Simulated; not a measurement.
Computed with DFT PBE, scalar-relativistic, plane waves, PAW. Settings: cutoff 420 eV, Γ-centred meshes spaced at most about 0.3 Å⁻¹, and about 0.25 Å⁻¹ or finer for metals (2π included), Gaussian smearing. No spin polarisation.

All energies are static (0 K, no zero-point motion).

Two forms of In₂Ge₂O₃ were relaxed alike.

A.

```cif
data_structure
_symmetry_space_group_name_H-M 'P-3m1'
_symmetry_Int_Tables_number 164
_cell_length_a 3.3004
_cell_length_b 3.3004
_cell_length_c 13.7760
_cell_angle_alpha 90.000
_cell_angle_beta 90.000
_cell_angle_gamma 120.000
_cell_volume 129.96
loop_
_atom_site_label
_atom_site_type_symbol
_atom_site_symmetry_multiplicity
_atom_site_Wyckoff_symbol
_atom_site_fract_x
_atom_site_fract_y
_atom_site_fract_z
_atom_site_occupancy
In1 In 2 d 0.33333 0.66667 0.10915 1
Ge1 Ge 2 d 0.33333 0.66667 0.42317 1
O1 O 2 d 0.66667 0.33333 0.17095 1
O2 O 1 a 0.00000 0.00000 0.00000 1
```

B.

```cif
data_structure
_symmetry_space_group_name_H-M 'C2/m'
_symmetry_Int_Tables_number 12
_cell_length_a 12.8493
_cell_length_b 3.2454
_cell_length_c 6.3933
_cell_angle_alpha 90.000
_cell_angle_beta 111.638
_cell_angle_gamma 90.000
_cell_volume 247.82
loop_
_atom_site_label
_atom_site_type_symbol
_atom_site_symmetry_multiplicity
_atom_site_Wyckoff_symbol
_atom_site_fract_x
_atom_site_fract_y
_atom_site_fract_z
_atom_site_occupancy
In1 In 4 i 0.38521 0.00000 0.06835 1
Ge1 Ge 4 i 0.14074 0.00000 0.47164 1
O1 O 4 i 0.19486 0.50000 0.33954 1
O2 O 2 a 0.00000 0.00000 0.00000 1
```

Question: Which is lower in energy, and by how much?

Answer: B is lower, by 65 meV/atom. A has space group P-3m1 (No. 164), 18.6 Å³/atom and no gap on its mesh; B has space group C2/m (No. 12), 17.7 Å³/atom and a gap of 0.12 eV. Counting O atoms around Ge and In (those within 1.25 times the shortest such distance or 1.15 times the sum of covalent radii, 1.27 where that leaves under three; a plus sign parts nearer from farther groups; the shortest distance is added where it exceeds 1.18 times the sum of covalent radii), A has In 3+3, Ge 3 from 4.0 Å and B has In 3, Ge 3. In A, In has 3 O at 2.09 Å and 3 O at 2.43 Å; Ge has 3 Ge at 2.85 Å and 6 Ge at 3.30 Å; around O on a site of symmetry 3m lie 3 In at 2.09 Å; 1 more site not described. In B, In has 3 O at 2.34–2.42 Å; around Ge lie 3 O at 2.01–2.06 Å; around O on a site of symmetry m lie 3 Ge at 2.01–2.06 Å, 1 In at 2.42 Å and 2 O at 2.59 Å; 1 more site not described. Both come from invented guesses. The lowest form computed isn't among them: it has space group I2_13 (No. 199), 23.3 Å³/atom and lies 76 meV/atom below the best shown.

No dispersion correction is applied, so the spacing and binding between layers, chains or molecules are poorly described (P-3m1, C2/m), and this can change margins and order among such cells. Kohn–Sham gaps at this level usually fall short of measured ones. Cells relaxed within their symmetry can be saddle points. Some structure types and database cells were kept out of the candidates from the start, so a known form may be missing.
